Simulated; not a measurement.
Computed with DFT PBE, scalar-relativistic, plane waves, PAW. Settings: cutoff 420 eV, Γ-centred meshes spaced at most about 0.3 Å⁻¹, and about 0.25 Å⁻¹ or finer for metals (2π included), Gaussian smearing. No spin polarisation.

These are static total energies at zero pressure.

Two relaxed structures of Nb3GeP3S:

A.

```yaml
crystal:
  lattice:
    - [4.91643, 0.00000, 0.00000]
    - [0.00000, 4.91643, 0.00000]
    - [0.00000, 0.00000, 5.29303]
  atoms:
    - { symbol: Nb, position: [0.50000, 0.00000, 0.32755] }
    - { symbol: Nb, position: [0.00000, 0.50000, 0.32755] }
    - { symbol: Nb, position: [0.50000, 0.50000, 0.95725] }
    - { symbol: Ge, position: [0.00000, 0.00000, 0.99054] }
    - { symbol: P, position: [0.50000, 0.00000, 0.83186] }
    - { symbol: P, position: [0.00000, 0.50000, 0.83186] }
    - { symbol: P, position: [0.00000, 0.00000, 0.50411] }
    - { symbol: S, position: [0.50000, 0.50000, 0.44594] }
```

B.

```yaml
crystal:
  lattice:
    - [3.54135, 0.00000, 0.00000]
    - [0.00000, 3.54135, 0.00000]
    - [0.00000, 0.00000, 11.05583]
  atoms:
    - { symbol: Nb, position: [0.50000, 0.50000, 0.29640] }
    - { symbol: Nb, position: [0.00000, 0.00000, 0.52573] }
    - { symbol: Nb, position: [0.50000, 0.50000, 0.72508] }
    - { symbol: Ge, position: [0.00000, 0.00000, 0.00216] }
    - { symbol: P, position: [0.00000, 0.00000, 0.22763] }
    - { symbol: P, position: [0.50000, 0.50000, 0.50475] }
    - { symbol: P, position: [0.00000, 0.00000, 0.75794] }
    - { symbol: S, position: [0.50000, 0.50000, 0.96030] }
```

Question: Which would you expect to be lower, and how large is the difference?

Answer: B is lower, by 103 meV/atom. A has space group P4mm (No. 99), 16.0 Å³/atom and no gap on its mesh; B has space group P4mm (No. 99), 17.3 Å³/atom and no gap. Counting P or S atoms around Ge and Nb (for each partner element, those within 1.25 times its shortest distance or 1.15 times the sum of covalent radii, where it is the nearest in units of that sum or under 1.3; a plus sign parts groups by distance over the sum of covalent radii; a slash parts the counts of unlike sites), A has Nb 6, Ge 6 and B has Nb 1+4/5/6, Ge 6. The lower one is the more open, so pressure narrows the difference. Origin: A, invented; B, invented, then shaken at random and relaxed again.

Cells relaxed within their symmetry can be saddle points.
